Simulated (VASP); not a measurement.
Set up this calculation in VASP 6.6.1, as the native input.

```yaml
Task: relaxation of the atoms
Functional: PBE
Dispersion: D3
Potentials_or_basis: VASP PAW PBE potentials, release 64 (O, C)
Cutoff: 400 eV
k_mesh: 1 × 1 × 1
Occupations: gaussian, width 0.01 eV
Spin: no spin polarisation
Atoms_held_fixed_from_0: "[0]"
Further_INCAR_settings: ALGO = Fast; EDIFF = 1e-06; ISYM = 0; IBRION = 2; EDIFFG = -0.03; NSW = 120
```

The structure of O2C lies in POSCAR:

```
CO2
1.0
   12.1554342666      0.0000000000      0.0000000000
    0.0000000000     12.6554342666      0.0000000000
    0.0000000000      0.0000000000     13.1554342666
O C
2 1
Selective dynamics
Direct
    0.4862752546      0.5649009670      0.4370815809  F F F
    0.5137244403      0.4430003210      0.5629181160  T T T
    0.5000003051      0.5039513278      0.5000003031  T T T
```

One way to write it, as run:

INCAR

```
SYSTEM = CO2
PREC = Accurate
ENCUT = 400
EDIFF = 1E-6
ISMEAR = 0
SIGMA = 0.01
LREAL = .FALSE.
LASPH = .TRUE.
NELM = 60
ALGO = Fast
ISIF = 2
LWAVE = .FALSE.
LCHARG = .FALSE.
GGA = PE
IVDW = 11
IBRION = 2
NSW = 120
EDIFFG = -0.03
ISYM = 0
```

KPOINTS

```
Automatic mesh
0
G
  1 1 1
  0 0 0
```

Potentials or basis: VASP PAW PBE potentials, release 64 (O, C).

Run with:

```console
$ cat potpaw_PBE.64/O/POTCAR potpaw_PBE.64/C/POTCAR > POTCAR
$ mpirun -np 1 vasp_gam > vasp.out
```

Results of the run:

```
Energy gained by relaxing       : 40.3 meV/atom
Ionic steps                     : 7
Gap between the frontier levels : 8.04 eV
Dispersion energy per atom      : -0.001 eV
```

Caveat: the standard files for N, O and F lose accuracy on very short bonds.

It took 6.4 min on 1 thread of Intel(R) Xeon(R) Platinum 8488C (Sapphire Rapids) (shared host), peak memory 1.2 GiB.
